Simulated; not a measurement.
# SrC2 under several functionals and dispersion corrections (calculated)

Starting cell:

```
Sr C
1.0
    -2.05326    2.05326    3.39582
     2.05326   -2.05326    3.39582
     2.05326    2.05326   -3.39582
Sr C
1 2
Cartesian
  0.0000 0.0000 0.0000
  0.0000 0.0000 2.7655
  0.0000 0.0000 4.0262
```

Plane waves and PAW, scalar-relativistic (no spin–orbit coupling), 8×8×8 k-mesh. No spin polarisation. In the setting of the table the starting cell (space group I4/mmm) has 4.468 × 4.468 × 4.468 Å, angles 125.3 / 125.3 / 81.1°. Each functional was followed to zero pressure with shape and atoms relaxed, then fitted over four more volumes within ±4 % of it.

(1) Order the functionals by equilibrium volume, smallest first.
A. revPBE
B. PBEsol + D3(BJ)
C. BLYP
D. RPBE + D4
E. PBE + D4

(2) What are the cells and stiffnesses?

## Answers

(1) B (17.90 Å³/atom), E (18.82 Å³/atom), D (19.26 Å³/atom), A (19.94 Å³/atom), C (20.07 Å³/atom).

(2) 
```json
{"functional": "PBE + D4", "V0 (Å³/atom)": "18.82", "cell": "4.449 × 4.449 × 4.449 Å, angles 125.4 / 125.4 / 80.9°", "B0 (GPa)": "49", "B′ from the pressures": "4.6", "gap on the mesh": "1.61 eV", "cutoff (eV)": "420"}
{"functional": "BLYP", "V0 (Å³/atom)": "20.07", "cell": "4.529 × 4.529 × 4.529 Å, angles 124.8 / 124.8 / 81.8°", "B0 (GPa)": "43", "B′ from the pressures": "4.6", "gap on the mesh": "2.01 eV", "cutoff (eV)": "420"}
{"functional": "revPBE", "V0 (Å³/atom)": "19.94", "cell": "4.523 × 4.523 × 4.523 Å, angles 125.0 / 125.0 / 81.6°", "B0 (GPa)": "42", "B′ from the pressures": "4.3", "gap on the mesh": "1.88 eV", "cutoff (eV)": "420"}
{"functional": "RPBE + D4", "V0 (Å³/atom)": "19.26", "cell": "4.480 × 4.480 × 4.480 Å, angles 125.2 / 125.2 / 81.2°", "B0 (GPa)": "45", "B′ from the pressures": "4.7", "gap on the mesh": "1.78 eV", "cutoff (eV)": "420"}
{"functional": "PBEsol + D3(BJ)", "V0 (Å³/atom)": "17.90", "cell": "4.387 × 4.387 × 4.387 Å, angles 125.7 / 125.7 / 80.4°", "B0 (GPa)": "55", "B′ from the pressures": "4.6", "gap on the mesh": "1.31 eV", "cutoff (eV)": "420"}
```

The volumes span 12.1 %, from PBEsol + D3(BJ) to BLYP. The stiffness doesn't follow the volume steadily: stiffest PBEsol + D3(BJ) (55 GPa at 17.90 Å³/atom), softest revPBE (42 GPa at 19.94 Å³/atom), yet BLYP is stiffer than revPBE in a larger cell (43 against 42 GPa).

Caveats: gaps at these levels are rough, and mostly too small.

Points behind the fit for RPBE + D4:

```json
{"V (Å³/atom)": "18.497", "E − Emin (meV/atom)": "4.54", "P (GPa)": "1.98"}
{"V (Å³/atom)": "18.882", "E − Emin (meV/atom)": "1.05", "P (GPa)": "0.93"}
{"V (Å³/atom)": "19.268", "E − Emin (meV/atom)": "0.00", "P (GPa)": "-0.02"}
{"V (Å³/atom)": "19.653", "E − Emin (meV/atom)": "1.09", "P (GPa)": "-0.87"}
{"V (Å³/atom)": "20.038", "E − Emin (meV/atom)": "4.08", "P (GPa)": "-1.62"}
```

Run times: 30 of the runs behind this (inputs of 3 atoms) took 2 to 4.9 s of wall time each (median 4.3 s), on 4 threads of Arm Neoverse V1. Of these: revPBE fixed-volume relaxation (6 runs), 2.9 to 4.8 s each; BLYP fixed-volume relaxation (6 runs), 2 to 4.9 s each. Launch command: `dft run input.yaml --threads 4 --pin off --max-ram 8192MiB --backend cpu --events-out ev --progress --plain --runs-dir out`. This isn't a like-for-like benchmark. The hosts were shared with other jobs. The program was a development build.
